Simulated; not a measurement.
# Structure search: one In₇S candidate

All numbers below come from DFT PBE, scalar-relativistic, plane waves, PAW. Cutoff 420 eV, Gaussian smearing, Γ-centred meshes. Cell and atoms relax first on a coarse mesh, the cell is then made exact in the group found at 0.06 to 0.08 Å, and last on a converged mesh; the steps can't lower the symmetry of their start. No spin polarisation.

The guess for In₇S was proposed by analogy with related compounds (P4/nmm, No. 129). Its size is a guess.

```cif
data_structure
_symmetry_space_group_name_H-M 'P4/nmm:1'
_symmetry_Int_Tables_number 129
_cell_length_a 3.8000
_cell_length_b 3.8000
_cell_length_c 26.7000
_cell_angle_alpha 90.000
_cell_angle_beta 90.000
_cell_angle_gamma 90.000
_cell_volume 385.55
loop_
_atom_site_label
_atom_site_type_symbol
_atom_site_symmetry_multiplicity
_atom_site_Wyckoff_symbol
_atom_site_fract_x
_atom_site_fract_y
_atom_site_fract_z
_atom_site_occupancy
In1 In 2 c 0.00000 0.50000 0.53150 1
In2 In 2 c 0.50000 0.00000 0.59500 1
In3 In 2 c 0.00000 0.50000 0.78550 1
In4 In 2 c 0.50000 0.00000 0.72200 1
In5 In 2 c 0.00000 0.50000 0.95000 1
In6 In 2 c 0.00000 0.50000 0.15100 1
In7 In 2 c 0.50000 0.00000 0.34150 1
S1 S 2 c 0.00000 0.50000 0.05000 1
```

Energies over the elements count from the elements' standard structures at the same level, with no fitted energy shifts.

Task: Which structure results?

Result: The symmetry stays P4/nmm (No. 129). The volume per atom grows by 12.6 %, from 24.1 to 27.1 Å³. The shortest distance goes from 2.67 Å (In–S) to 2.69 Å (In–S). Conventional cell: a = 4.077 Å, c = 26.118 Å. Around In on its first site lie 10 In at 3.30–3.36 Å and 4 In at 4.08 Å; around In on its second site lie 10 In at 3.30–3.36 Å and 4 In at 4.08 Å; around In on its third site lie 4 In at 3.20 Å, 5 In at 3.45–3.52 Å, 1 In at 3.78 Å and 4 In at 4.08 Å; around In on its fourth site lie 10 In at 3.29–3.45 Å and 4 In at 4.08 Å; S has 6 In at 2.69–2.90 Å; 3 more sites not described.

```cif
data_structure
_symmetry_space_group_name_H-M 'P4/nmm:1'
_symmetry_Int_Tables_number 129
_cell_length_a 4.0774
_cell_length_b 4.0774
_cell_length_c 26.1175
_cell_angle_alpha 90.000
_cell_angle_beta 90.000
_cell_angle_gamma 90.000
_cell_volume 434.21
loop_
_atom_site_label
_atom_site_type_symbol
_atom_site_symmetry_multiplicity
_atom_site_Wyckoff_symbol
_atom_site_fract_x
_atom_site_fract_y
_atom_site_fract_z
_atom_site_occupancy
In1 In 2 c 0.00000 0.50000 0.53311 1
In2 In 2 c 0.50000 0.00000 0.59485 1
In3 In 2 c 0.00000 0.50000 0.79588 1
In4 In 2 c 0.50000 0.00000 0.72310 1
In5 In 2 c 0.00000 0.50000 0.94046 1
In6 In 2 c 0.00000 0.50000 0.15108 1
In7 In 2 c 0.50000 0.00000 0.33887 1
S1 S 2 c 0.00000 0.50000 0.04810 1
```

Task: Give its energy and gap.

Result: The formation energy is −0.06 eV/atom and the gap on the 8×8×2 mesh of the 16-atom cell is 0 eV (a metal).

A negative formation energy is needed for stability but isn't enough: competing phases decide.

The last run used Gaussian smearing of 0.10 eV. The reference form of S is held partly by dispersion forces, which this level lacks. A structure relaxed within its symmetry needn't be a true minimum.

Run times: of two of the runs behind this (PBE cell relaxation; inputs of 16 atoms), the shorter needed 66 s of wall time and the longer 6.5 min, on one thread of Intel Xeon 6975P-C (Granite Rapids). Launch command: `dft run input.yaml --threads 1 --pin off --max-ram 2560MiB --backend cpu --events-out ev --progress --plain --runs-dir out`. The hosts were shared, so the times are rough. The program was a development build.
